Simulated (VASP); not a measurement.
Cr3B4: relaxation of cell and atoms with PBE

The system is Cr3B4.

```xyz
7
Lattice="4.5230 0.0000 0.0000 -2.2615 3.9170 0.0000 0.0000 0.0000 4.4900" Properties=species:S:1:pos:R:3 pbc="T T T"
Cr   -1.1308    1.9585    0.0000
Cr    2.2615    0.0000    0.0000
Cr    1.1308    1.9585    0.0000
B     0.0000    0.0000    1.1689
B     0.0000    0.0000    3.3211
B     0.0000    2.6114    2.2450
B     2.2615    1.3057    2.2450
```

The cell was built by a generator and needn't be a form met in nature.

| Item | Value |
| --- | --- |
| Program | VASP 6.6.1 |
| Task | relaxation of cell and atoms |
| Functional | PBE |
| Potentials or basis | VASP PAW PBE potentials, release 64 (Cr_pv, B) |
| Cutoff | 520 eV |
| k mesh | 5 × 5 × 4 |
| Occupations | gaussian, width 0.15 eV |
| Spin | collinear spin, ferromagnetic start |
| Starting moments | [3.0, 3.0, 3.0, 0.0, 0.0, 0.0, 0.0] μB |
| Further INCAR settings | PREC = Normal; ALGO = Fast; EDIFF = 0.0001; IBRION = 2; EDIFFG = -0.08; NSW = 24; ISIF = 3 |

| Quantity | Value |
| --- | --- |
| Relaxed volume | 9.26 Å³/atom |
| Relaxed cell | a = 4.752 Å, b = 4.752 Å, c = 3.314 Å, α = 90.00°, β = 90.00°, γ = 120.00° |
| Space group after relaxing (to 0.05 Å) | P6/mmm (No. 191) |
| Energy gained by relaxing | 883.8 meV/atom |
| Ionic steps | 10 |
| Pressure after relaxing | -0.3 GPa |
| Largest force after relaxing | 0.017 eV/Å |
| Band gap on the k mesh | none (metal or under the smearing width) |
| Net moment | 0.00 μB per cell |
| Valence electrons inside the program's atomic spheres | Cr 11.19; B 1.84, 1.82 |

Forces in eV/Å, atoms in the order of the input:
```
Cr   0.000  0.000  0.000
Cr   0.000  0.000  0.000
Cr   0.000  0.000  0.000
B    0.000  0.000 -0.017
B    0.000  0.000  0.017
B    0.000  0.000  0.000
B    0.000  0.000  0.000
```

Stress tensor (GPa, compression positive):
```
 0.09  0.00  0.00
 0.00  0.09  0.00
 0.00  0.00 -0.97
```

Step by step:
| step | energy change (eV) | largest force (eV/Å) | pressure (GPa) | volume (Å³) |
| --- | --- | --- | --- | --- |
| 1 | 0.0000 | 0.3459 | -28.65 | 79.55 |
| 2 | -4.9082 | 1.5836 | 35.95 | 57.13 |
| 3 | -5.3357 | 1.2033 | 19.16 | 59.81 |
| 4 | -6.1545 | 1.4075 | 2.64 | 64.10 |
| 5 | -6.1592 | 1.0868 | 4.06 | 63.82 |
| 6 | -6.0890 | 2.3166 | -4.74 | 66.01 |
| 7 | -6.1856 | 0.1396 | 0.76 | 64.56 |
| 8 | -6.1856 | 0.1137 | 1.78 | 64.55 |
| 9 | -6.1821 | 0.1735 | -2.62 | 65.35 |
| 10 | -6.1863 | 0.0172 | -0.26 | 64.82 |

Final structure:
```
CELL_PARAMETERS angstrom
4.75240 0.00000 0.00000
-2.37620 4.11570 0.00000
0.00000 0.00000 3.31382
ATOMIC_POSITIONS crystal
Cr 0.00000 0.50000 0.00000
Cr 0.50000 0.00000 0.00000
Cr 0.50000 0.50000 0.00000
B 0.00000 0.00000 0.24595
B 0.00000 0.00000 0.75405
B 0.33333 0.66667 0.50000
B 0.66667 0.33333 0.50000
```

Levels at points of the mesh, in eV from the Fermi level:
Spin up:
```csv
k point,band 20,band 21,band 22,band 23,band 24,band 25,band 26,band 27,band 28,band 29
"(0.00, 0.00, 0.00)",-1.97,-1.97,-1.20,-1.20,0.03,1.19,1.19,1.38,1.49,1.49
"(0.00, 0.00, 0.50)",-0.87,-0.62,-0.60,-0.60,-0.49,0.79,0.79,1.01,1.01,1.14
```
Spin down:
```tsv
k point	band 22	band 23	band 24	band 25	band 26	band 27
(0.00, 0.00, 0.00)	-1.20	-1.20	0.03	1.19	1.19	1.38
(0.00, 0.00, 0.50)	-0.60	-0.60	-0.49	0.79	0.79	1.01
```

It took 2.2 min on 4 MPI ranks on Intel(R) Xeon(R) Platinum 8259CL CPU @ 2.50GHz (Skylake/Cascade Lake), on a shared host, peak memory 0.21 GiB a rank.

Caveat: the starting moments collapsed, and a magnetic state may lie lower; the volume moved by over 15 % at a fixed basis, so the end points are rough.
